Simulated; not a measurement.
## From the elastic tensor of YSi2Rh2 to moduli and sound speeds

Theory: DFT PBE, scalar-relativistic, plane waves, PAW. Plane waves to 420 eV; Γ-centred k mesh 10×10×10; Gaussian smearing of 0.10 eV. No spin polarisation.

Space group I4/mmm (No. 139), tetragonal, a = 4.058 Å, c = 10.002 Å. Y is surrounded by 8 Si at 3.12 Å, 8 Rh at 3.22 Å and 2 Si at 3.78 Å; Si is surrounded by 4 Rh at 2.40 Å, 1 Si at 2.44 Å and 4 Y at 3.12 Å; Rh has 4 Si at 2.40 Å, 4 Rh at 2.87 Å and 4 Y at 3.22 Å.

The cell has the ThCr2Si2 type, in a space group that the part of the Crystallography Open Database at hand lists for this formula; it was reached from a generator's guess. In a metal, frequencies and elastic constants depend on the k mesh and the smearing, soft modes and shear constants most.

Relaxed-ion constants (GPa, on the Cartesian axes of the calculation):
```
248.6 117.2  98.4   0.0   0.0   0.0
117.2 248.6  98.4   0.0   0.0   0.0
 98.3  98.3 254.3   0.0   0.0   0.0
  0.0   0.0   0.0  89.2   0.0   0.0
  0.0   0.0   0.0   0.0  89.2   0.0
  0.0   0.0   0.0   0.0   0.0 121.0
```

Density 7.075 g/cm³; 5 atoms in 82.36 Å³.

With S = C⁻¹: B_V = (C11+C22+C33+2(C12+C13+C23))/9, G_V = (C11+C22+C33−C12−C13−C23+3(C44+C55+C66))/15, 1/B_R = S11+S22+S33+2(S12+S13+S23), 15/G_R = 4(S11+S22+S33−S12−S13−S23)+3(S44+S55+S66); Hill is their mean. Then v_l = √((B+4G/3)/ρ), v_t = √(G/ρ), v_m = [(2/v_t³+1/v_l³)/3]^(−1/3) and Θ = (ħ/k_B)·v_m·(6π²n/V)^(1/3) for n atoms in the volume V; E = 9BG/(3B+G), ν = (3B−2G)/(2(3B+G)) and A^U = 5G_V/G_R + B_V/B_R − 6.

```json
{
  "Bulk modulus, Voigt / Reuss / Hill": "153.2 / 153.2 / 153.2 GPa",
  "Shear modulus, Voigt / Reuss / Hill": "89.0 / 85.6 / 87.3 GPa",
  "Young's modulus": "220 GPa",
  "Poisson ratio": "0.260",
  "Pugh ratio B/G": "1.75 (over 1.75, the rule of thumb for ductile)",
  "Universal anisotropy index": "0.20",
  "Longitudinal and transverse sound speeds": "6174 and 3514 m/s",
  "Debye temperature from the mean sound speed": "457 K"
}
```

Run time: the PBE elastic-constant run behind this (5 atoms in its input) needed 20 min of wall time on one thread of Intel Xeon Platinum 8259CL (Skylake/Cascade Lake), with a peak memory of 0.97 GiB. Launch command: `dft run input.yaml --threads 1 --pin off --max-ram 2560MiB --backend cpu --events-out ev --progress --plain --runs-dir out`. The host was shared, and the program was a development build.
